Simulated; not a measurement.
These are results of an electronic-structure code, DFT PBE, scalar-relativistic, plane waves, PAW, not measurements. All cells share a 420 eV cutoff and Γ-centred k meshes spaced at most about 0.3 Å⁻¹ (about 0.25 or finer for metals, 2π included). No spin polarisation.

These are static total energies at zero pressure.

Two relaxed structures of Si2Bi2Te:

A.

Space group I4/mmm (No. 139). a = 3.860 Å, b = 3.860 Å, c = 17.244 Å, α = 90.00°, β = 90.00°, γ = 90.00°
```json
{"atom": "Si", "site": "4d", "symmetry": "-4m2", "x": "0.0000", "y": "0.5000", "z": "0.2500"}
{"atom": "Bi", "site": "4e", "symmetry": "4mm", "x": "0.5000", "y": "0.5000", "z": "0.1143"}
{"atom": "Te", "site": "2a", "symmetry": "4/mmm", "x": "0.0000", "y": "0.0000", "z": "0.0000"}
```

B.

Space group P-3m1 (No. 164). a = 4.236 Å, b = 4.236 Å, c = 9.763 Å, α = 90.00°, β = 90.00°, γ = 120.00°
| atom | site | symmetry | x | y | z |
| --- | --- | --- | --- | --- | --- |
| Si | 2c | 3m. | 0.0000 | 0.0000 | 0.3826 |
| Bi | 2d | 3m. | 0.3333 | 0.6667 | 0.7585 |
| Te | 1a | -3m. | 0.0000 | 0.0000 | 0.0000 |

Question: Which is lower in energy, and by how much?

Answer: A is lower, by 68 meV/atom. A has space group I4/mmm (No. 139), 25.7 Å³/atom and no gap on its mesh; B has space group P-3m1 (No. 164), 30.3 Å³/atom and no gap. Counting Si or Te atoms around Bi (for each partner element, those within 1.25 times its shortest distance or 1.15 times the sum of covalent radii, where it is the nearest in units of that sum or under 1.3), A has Bi 8 and B has Bi 6. B holds Si–Si pairs (shortest 2.29 Å); in A the shortest Si–Si distance is 2.73 Å, near bonding range too. The denser one is the lower, and pressure would at first widen the difference. Even the lower one lies +0.29 eV/atom against the reference forms of the elements (uncorrected), so neither is stable at this level. In A, around Si lie 4 Si at 2.73 Å and 4 Bi at 3.03 Å; around Bi lie 4 Si at 3.03 Å, 4 Te at 3.37 Å and 5 Bi at 3.86–3.94 Å; around Te lie 8 Bi at 3.37 Å and 4 Te at 3.86 Å. In B, Si has 1 Si at 2.29 Å, 3 Bi at 2.81 Å and 1 Te at 3.73 Å; Bi is surrounded by 3 Si at 2.81 Å and 3 Te at 3.40 Å; around Te lie 6 Bi at 3.40 Å, 2 Si at 3.73 Å and 6 Te at 4.24 Å. Both come from invented guesses. The lowest form computed isn't among them: it has space group P-3m1 (No. 164), 26.6 Å³/atom and lies 57 meV/atom below the best shown.

Spin–orbit coupling, which can matter for Bi and Te, is left out. Cells relaxed within their symmetry can be saddle points. Some candidate types were left out of the draw beforehand, so a known form may be missing.
